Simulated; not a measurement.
Structure: B2SbP, ordered on the zincblende lattice (Pmn2_1) with 8 atoms a cell, at its r2SCAN minimum. It is orthorhombic, Pmn2_1 (No. 31); a = 3.455 Å, b = 6.943 Å, c = 4.876 Å in the conventional setting, 14.62 Å³ an atom. P is surrounded by 4 B at 1.94–2.05 Å; B is surrounded by 3 P at 1.99–2.05 Å and 1 Sb at 2.29 Å; Sb is surrounded by 4 B at 2.21–2.29 Å; B is surrounded by 1 P at 1.94 Å and 3 Sb at 2.21–2.25 Å.

```
P B Sb
1.0
     3.45458    0.00000    0.00000
     0.00000    6.94348    0.00000
     0.00000    0.00000    4.87645
P B Sb
2 4 2
Direct
  0.00000 0.38765 0.99266
  0.50000 0.61235 0.49266
  0.50000 0.39963 0.22008
  0.00000 0.60037 0.72008
  0.50000 0.85040 0.28416
  0.00000 0.14960 0.78416
  0.00000 0.86365 0.00310
  0.50000 0.13635 0.50310
```

4 runs of the program on this cell differ in the functional (and in the settings that go with it). Levels are in eV from each run's valence top; v1 is the last filled band, c1 the first empty one.

Run A, mean stress -1.3 GPa (compression positive):
```
point     v2     v1    c1    c2
    Γ  -0.60  -0.02  0.99  1.45
    X  -2.25  -2.25  1.22  1.22
    S  -4.06  -4.06  2.54  2.54
    Y  -1.34   0.00  1.42  2.62
    Z  -1.52  -1.52  1.53  1.53
    U  -2.24  -2.24  2.95  2.95
```

Run B, mean stress -1.5 GPa (compression positive):
```
point     v2     v1    c1    c2
    Γ  -0.58  -0.02  1.69  2.15
    X  -2.28  -2.28  1.91  1.91
    S  -4.09  -4.09  3.24  3.24
    Y  -1.35   0.00  2.12  3.32
    Z  -1.54  -1.54  2.22  2.22
    U  -2.26  -2.26  3.64  3.64
```

Run C, mean stress 0.0 GPa (compression positive):
```
point     v2     v1    c1    c2
    Γ  -0.57  -0.01  0.53  1.00
    X  -2.18  -2.18  0.80  0.80
    S  -3.93  -3.93  2.10  2.10
    Y  -1.27   0.00  0.92  2.14
    Z  -1.46  -1.46  1.02  1.02
    U  -2.16  -2.16  2.40  2.40
```

Run D, mean stress +1.3 GPa (compression positive):
```
point     v2     v1    c1    c2
    Γ  -0.54  -0.02  0.41  0.82
    X  -2.05  -2.05  0.67  0.67
    S  -3.72  -3.72  1.90  1.90
    Y  -1.19   0.00  0.77  1.93
    Z  -1.36  -1.36  0.89  0.89
    U  -2.03  -2.03  2.16  2.16
```

Problem. Match the runs to PBE, r2SCAN, HSE06, PBE0.

Solution. A is HSE06, B is PBE0, C is r2SCAN, D is PBE. In order of the gap: PBE 0.39, r2SCAN 0.50, HSE06 0.97, PBE0 1.66 eV.

Spin-unpolarised throughout. Whether this structure exists isn't addressed.

No spin-orbit coupling is included; it can move band edges with weight on the heavy atoms by tenths of an eV.

The stress of a hybrid is loosely converged in these runs.

The meshes of the hybrids are coarse, so their gaps aren't converged to the digits shown.

Wall time of the runs with 8 atoms in the input: PBE band structure, 14 s; r2SCAN single point, 17 s; PBE relaxation, 52 s; r2SCAN relaxation, 63 s; HSE06 single point, 70 s; PBE0 single point, 70 s. They ran on 4 threads of Arm Neoverse V1. Launch command: `dft run input.yaml --threads 4 --pin off --max-ram 6451MiB --backend cpu --events-out ev --progress --plain --runs-dir out`. The times give a sense of scale, and aren't a controlled comparison. The hosts were shared, so the times are rough. The program was a development build.
